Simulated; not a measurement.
**Tb3CdP: competing structures**

Computed with DFT PBE, scalar-relativistic, plane waves, PAW, and for the lanthanide a 4f-in-core norm-conserving potential. All cells share a 690 eV cutoff and Γ-centred k meshes spaced at most about 0.3 Å⁻¹ (about 0.25 or finer for metals, 2π included). No spin polarisation.

Energies over the elements count from the elements' standard structures at the same level, with no fitted energy shifts. The references include black phosphorus.

All energies are static (0 K, no zero-point motion). Larger cells and other orderings weren't all tried, so the list isn't exhaustive. The reference form of P is held partly by dispersion forces, which this level lacks.

Invented guesses were relaxed alike, and ends that match in structure were merged. ΔE counts from the first row. Coordination counts Cd or Tb atoms around P (for each partner element, those within 1.25 times its shortest distance or 1.15 times the sum of covalent radii, where it is the nearest in units of that sum or under 1.3; the shortest distance is added where it exceeds 1.18 times the sum of covalent radii). The ends were matched against large subsets of the Crystallography Open Database and the Materials Project, so a missing match doesn't prove that a structure is unreported.

```tsv
#	reached from	type and space group	atoms	Å³/atom	coordination	ΔE (meV/atom)	gap on mesh (eV)	in databases
1	Lu3InC type (Pm-3m)	antiperovskite, Pm-3m (No. 221)	5	29.7	P 6	0	0.00	no match
2	GaNi3As type (P-6m2)	P-6m2 (No. 187)	5	27.9	P 8	303	0.00	no match
3	CsPdBr3 type (Pm-3m)	antiperovskite, Pm-3m (No. 221)	5	33.9	P 12 from 3.9 Å	981	0.00	no match
```

The lowest: Space group Pm-3m (No. 221), cubic, a = 5.293 Å. Around Tb lie 2 P at 2.65 Å, 4 Cd at 3.74 Å and 8 Tb at 3.74 Å; around Cd lie 12 Tb at 3.74 Å; P has 6 Tb at 2.65 Å. Its energy over the elements is −0.55 eV/atom. It lies below the elements, which doesn't yet make it stable against other compounds or structures. An observed structure of this formula, if there is one, may be missing.

```xyz
5
Lattice="5.2928 0.0000 0.0000 0.0000 5.2928 0.0000 0.0000 0.0000 5.2928" Properties=species:S:1:pos:R:3 pbc="T T T"
Tb    2.6464    0.0000    0.0000
Tb    0.0000    2.6464    0.0000
Tb    0.0000    0.0000    2.6464
Cd    2.6464    2.6464    2.6464
P     0.0000    0.0000    0.0000
```

The second: Space group P-6m2 (No. 187), hexagonal, a = 4.804 Å, c = 6.971 Å. Around Tb on a site of symmetry 3m lie 1 Tb at 3.07 Å, 3 P at 3.17 Å, 3 Cd at 3.39 Å, 3 Tb at 3.39 Å and 1 Tb at 3.90 Å; Tb on a site of symmetry -6m2 has 3 Cd at 2.77 Å, 6 Tb at 3.39 Å and 2 P at 3.49 Å; around Cd lie 3 Tb at 2.77 Å and 6 Tb at 3.39 Å; P has 6 Tb at 3.17 Å and 2 Tb at 3.49 Å. Counting Cd or Tb atoms around P, the first has P 6 and the second has P 8. Cells relaxed within their symmetry can be saddle points.

```cif
data_structure
_symmetry_space_group_name_H-M 'P 1'
_symmetry_Int_Tables_number 1
_cell_length_a 4.8043
_cell_length_b 4.8043
_cell_length_c 6.9707
_cell_angle_alpha 90.000
_cell_angle_beta 90.000
_cell_angle_gamma 120.000
_cell_volume 139.34
loop_
_atom_site_label
_atom_site_type_symbol
_atom_site_fract_x
_atom_site_fract_y
_atom_site_fract_z
_atom_site_occupancy
Tb1 Tb 0.66667 0.33333 0.77975 1
Tb2 Tb 0.66667 0.33333 0.22024 1
Tb3 Tb 0.33333 0.66667 0.50000 1
Cd1 Cd 0.00000 0.00000 0.50000 1
P1 P 0.33333 0.66667 0.00000 1
```

Some candidate types were left out of the draw beforehand, so a known form may be missing.

The lanthanide is trivalent by construction, without f bands, f moments or other valences. The reference runs of the other elements, and any phases without the lanthanide, used 420 eV, which shifts energies against them by under 10 meV/atom. The lanthanide's reference is the lowest of its hcp, dhcp and fcc cells.
